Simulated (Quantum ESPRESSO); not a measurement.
# H on top sites of RuAl(110): a series in the coverage, part 4 of 10

What law, if any, do the results for H on top sites of RuAl(110) follow against the coverage?

Quantum ESPRESSO 7.5; plane-wave DFT, PBE, GBRV ultrasoft pseudopotentials.

So far. Step 4 (Relaxation with pw.x of the reference): The relaxation lowers the energy by 1 meV an atom. Step 5 (Relaxation with pw.x, 0 ML): The relaxation lowers the energy by 2 meV an atom. On the free atoms the largest force ends at 0.023 eV/Å.

The structure was built from a prototype and need not be the compound's stable phase.

### Step 6. Ground state, 0 ML

A run under open boundaries on these atoms gives the vacuum levels.

Input file m0.esm.in:

```
&control
  prefix = 'm0.esm'
  outdir = './out'
  pseudo_dir = './pseudo'
  calculation = 'scf'
  tprnfor = .true.
/
&system
  ibrav = 0
  nat = 6
  ntyp = 2
  ecutwfc = 40
  ecutrho = 200
  occupations = 'smearing'
  smearing = 'mv'
  degauss = 0.02
  assume_isolated = 'esm'
  esm_bc = 'bc1'
/
&electrons
  conv_thr = 1e-07
  mixing_beta = 0.25
  electron_maxstep = 160
  mixing_mode = 'local-TF'
  mixing_ndim = 12
/
ATOMIC_SPECIES
  Ru  101.0700  ru_pbe_v1.2.uspp.F.UPF
  Al  26.9815  al_pbe_v1.uspp.F.UPF
CELL_PARAMETERS angstrom
  3.00398291400000 0.00000000000000 0.00000000000000
  0.00000000000000 4.24680729700000 0.00000000000000
  0.00000000000000 0.00000000000000 18.30742513426320
ATOMIC_POSITIONS crystal
  Ru  0.000000000000 0.000000000000 -0.113794240900
  Al  0.500000000000 0.500000000000 -0.115208069200
  Ru  0.000000000000 0.500000000000 -0.000000000000
  Al  0.500000000000 0.000000000000 -0.000000000000
  Ru  0.000000000000 0.000000000000 0.113794240900
  Al  0.500000000000 0.500000000000 0.115208069200
K_POINTS automatic
  8 5 1 0 0 0
```

Started as:

```
$ OMP_NUM_THREADS=1 mpirun -n 16 pw.x -nk 2 -in m0.esm.in > m0.esm.out
```

Output:

```text
[banner, memory and clock lines left out]
Program PWSCF v.7.5 starts
[citation notice left out]

[...]
Message from routine setup:
[...]
bravais-lattice index     =            0
     lattice parameter (alat)  =       5.6767  a.u.
     unit-cell volume          =    1576.1004 (a.u.)^3
     number of atoms/cell      =            6
     number of atomic types    =            2
     number of electrons       =        57.00
     number of Kohn-Sham states=           35
     kinetic-energy cutoff     =      40.0000  Ry
     charge density cutoff     =     200.0000  Ry
     scf convergence threshold =      1.0E-07
     mixing beta               =       0.2500
     number of iterations used =           12  local-TF  mixing
     Exchange-correlation= SLA  PW   PBE  PBE
                           (   1   4   3   4   0   0   0)

     Effective Screening Medium Method
     Boundary Conditions: Vacuum-Slab-Vacuum
     total charge in unit cell        =   0.0000
     grid points for fit at edges     =        4

[...]
PseudoPot. # 1 for Ru read from file:
     ./pseudo/ru_pbe_v1.2.uspp.F.UPF
     Pseudo is Ultrasoft + core correction, Zval = 16.0
     Generated by new atomic code, or converted to UPF format
     Using radial grid of  967 points,  6 beta functions with:
                l(1) =   0
                l(2) =   0
                l(3) =   1
                l(4) =   1
                l(5) =   2
                l(6) =   2
     Q(r) pseudized with  8 coefficients,  rinner =    1.300   1.300   1.300
                                                       1.300   1.300

     PseudoPot. # 2 for Al read from file:
     ./pseudo/al_pbe_v1.uspp.F.UPF
     Pseudo is Ultrasoft + core correction, Zval =  3.0
     Generated by new atomic code, or converted to UPF format
     Using radial grid of  893 points,  3 beta functions with:
                l(1) =   0
                l(2) =   1
                l(3) =   2
     Q(r) pseudized with  8 coefficients,  rinner =    0.900   0.900   0.900
                                                       0.900   0.900

     atomic species   valence    mass     pseudopotential
     Ru               16.00   101.07000     Ru( 1.00)
     Al                3.00    26.98150     Al( 1.00)

      8 Sym. Ops., with inversion, found

[...]
number of k points=    15  Marzari-Vanderbilt smearing, width (Ry)=  0.0200
[...]
Dense  grid:    75167 G-vectors     FFT dimensions: (  25,  40, 160)

     Smooth grid:    53873 G-vectors     FFT dimensions: (  24,  36, 144)

     Initial potential from superposition of free atoms

     starting charge      53.9926, renormalised to      57.0000

     negative rho (up, down):  2.345E-01 0.000E+00
     Starting wfcs are   51 randomized atomic wfcs

     per-process dynamical memory:    18.7 Mb

     Self-consistent Calculation

     iteration #  1     ecut=    40.00 Ry     beta= 0.25
     Davidson diagonalization with overlap
     ethr =  1.00E-02,  avg # of iterations =  5.0

     negative rho (up, down):  2.276E-01 0.000E+00

     total energy              =    -603.30696587 Ry
     estimated scf accuracy    <       6.66573420 Ry

     iteration #  2     ecut=    40.00 Ry     beta= 0.25
[...]
negative rho (up, down):  2.321E-01 0.000E+00

[...]
total energy              =    -601.09145577 Ry
     estimated scf accuracy    <       4.21591230 Ry

     iteration #  3     ecut=    40.00 Ry     beta= 0.25
[...]
negative rho (up, down):  2.276E-01 0.000E+00

[...]
total energy              =    -602.39530302 Ry
     estimated scf accuracy    <       1.68925974 Ry

     iteration #  4     ecut=    40.00 Ry     beta= 0.25
[...]
negative rho (up, down):  2.289E-01 0.000E+00

[...]
total energy              =    -602.83102570 Ry
     estimated scf accuracy    <       0.08311155 Ry

     iteration #  5     ecut=    40.00 Ry     beta= 0.25
[...]
c_bands:  1 eigenvalues not converged
[...]
negative rho (up, down):  2.301E-01 0.000E+00

[...]
total energy              =    -603.00624345 Ry
     estimated scf accuracy    <       0.22080133 Ry

     iteration #  6     ecut=    40.00 Ry     beta= 0.25
[...]
negative rho (up, down):  2.326E-01 0.000E+00

[...]
total energy              =    -602.85256924 Ry
     estimated scf accuracy    <       0.35869522 Ry

[...]
iteration # 23     ecut=    40.00 Ry     beta= 0.25
[...]
c_bands:  1 eigenvalues not converged
[...]
negative rho (up, down):  2.282E-01 0.000E+00

[...]
total energy              =    -602.91332556 Ry
     estimated scf accuracy    <       0.00000303 Ry

     iteration # 24     ecut=    40.00 Ry     beta= 0.25
[...]
negative rho (up, down):  2.282E-01 0.000E+00

[...]
total energy              =    -602.91331864 Ry
     estimated scf accuracy    <       0.00000138 Ry

     iteration # 25     ecut=    40.00 Ry     beta= 0.25
[...]
negative rho (up, down):  2.282E-01 0.000E+00

[...]
total energy              =    -602.91329932 Ry
     estimated scf accuracy    <       0.00000050 Ry

     iteration # 26     ecut=    40.00 Ry     beta= 0.25
[...]
negative rho (up, down):  2.282E-01 0.000E+00

[...]
End of self-consistent calculation

          k = 0.0000 0.0000 0.0000 (  6691 PWs)   bands (ev):

   -76.6624 -76.4502 -76.4496 -46.7447 -46.7194 -46.6029 -46.4995 -46.4768
   -46.4452 -46.4289 -46.4132 -46.4123 -13.6543 -11.7685 -10.5592  -8.2468
    -7.9542  -7.6685  -7.6555  -7.0090  -6.0080  -5.8406  -5.7405  -5.7276
    -5.3063  -5.0722  -5.0315  -4.8782  -4.7832  -4.6799  -4.5650  -4.3874
    -1.6872  -0.5334   0.2953

          k = 0.0000 0.1415 0.0000 (  6732 PWs)   bands (ev):

   -76.6622 -76.4502 -76.4498 -46.7502 -46.7213 -46.6025 -46.4914 -46.4862
   -46.4350 -46.4342 -46.4131 -46.4126 -13.2875 -11.4154 -10.3470  -8.7002
    -8.2697  -7.8243  -7.5121  -6.9664  -6.2650  -5.8984  -5.8625  -5.8624
    -5.7119  -5.1889  -5.1264  -5.0017  -4.5550  -4.5307  -4.4995  -4.3505
    -2.3427  -1.0830  -0.2239

[...]
the Fermi energy is    -4.7170 ev

!    total energy              =    -602.91329416 Ry
     estimated scf accuracy    <       0.00000006 Ry
     smearing contrib. (-TS)   =       0.00266017 Ry
     internal energy E=F+TS    =    -602.91595433 Ry

     The total energy is F=E-TS. E is the sum of the following terms:
     one-electron contribution =    3209.91788152 Ry
     hartree contribution      =   -1616.82766672 Ry
     xc contribution           =     -90.84307468 Ry
     ewald contribution        =   -2105.16309445 Ry

     convergence has been achieved in  26 iterations

     negative rho (up, down):  2.282E-01 0.000E+00

     Forces acting on atoms (cartesian axes, Ry/au):

     atom    1 type  1   force =     0.00000000    0.00000000   -0.00029052
     atom    2 type  2   force =     0.00000000    0.00000000    0.00090994
     atom    3 type  1   force =     0.00000000    0.00000000    0.00000000
     atom    4 type  2   force =     0.00000000    0.00000000    0.00000000
     atom    5 type  1   force =     0.00000000    0.00000000    0.00029052
     atom    6 type  2   force =     0.00000000    0.00000000   -0.00090994

     Total force =     0.001351     Total SCF correction =     0.000337
     SCF correction compared to forces is large: reduce conv_thr to get better values

[...]
```

Run time: 21 s. Hardware: 16 MPI ranks of Arm Neoverse V1, shared host; peak memory 1.1 GiB.

Read from the output:

* free energy: -8203.0533 eV
* Fermi energy: -4.717 eV
* vacuum line at the lower end of the cell, over the Fermi level: 4.717 eV
* vacuum line at the upper end of the cell, over the Fermi level: 4.717 eV

Electrostatic potential energy of an electron; zero at the Fermi level. Table of potential energy, planar mean by z:

z (Å), potential energy, planar mean (eV) and a bar from the least value:
```
     -9.0        4.7 ##############################
     -8.5        4.7 ##############################
     -8.0        4.7 ##############################
     -7.5        4.7 ##############################
     -7.0        4.7 ##############################
     -6.5        4.7 ##############################
     -6.0        4.7 ##############################
     -5.5        4.7 ##############################
     -5.0        4.7 ##############################
     -4.5        4.6 ##############################
     -4.0        4.3 ##############################
     -3.5        3.0 #############################
     -3.0       -1.0 #########################
     -2.5      -16.3 #############
     -2.0      -29.8 #
     -1.5       -8.2 ###################
     -1.0       -1.6 #########################
     -0.5      -12.2 ################
      0.0      -31.4 
      0.5      -12.2 ################
      1.0       -1.6 #########################
      1.5       -8.2 ###################
      2.0      -29.8 #
      2.5      -16.3 #############
      3.0       -1.0 #########################
      3.5        3.0 #############################
      4.0        4.3 ##############################
      4.5        4.6 ##############################
      5.0        4.7 ##############################
      5.5        4.7 ##############################
      6.0        4.7 ##############################
      6.5        4.7 ##############################
      7.0        4.7 ##############################
      7.5        4.7 ##############################
      8.0        4.7 ##############################
      8.5        4.7 ##############################
      9.0        4.7 ##############################
```

The vacuum levels are read from the outermost 0.7 Å of the cell on either side.

Inside the slab this potential holds the local part of the pseudopotentials, which can be repulsive at the nuclei; only its value in the vacuum has a meaning of its own.

(Continued in part 5 of 10.)

[Logs are printed without paths, hosts, clocks, repeated set-up lines and the standing remarks that a program may print on its own settings, such as how far it seeks lower states.]

[Hosts, paths, dates, database ids (printed as entryN), source tags and the programs' standing remarks are cut or masked in the printed files.]

[Maps of the electrostatic potential energy from the unnamed code leave out the sawtooth potential of an applied field or a dipole correction, so their vacuum need not be flat; planar profiles and work functions include it.]
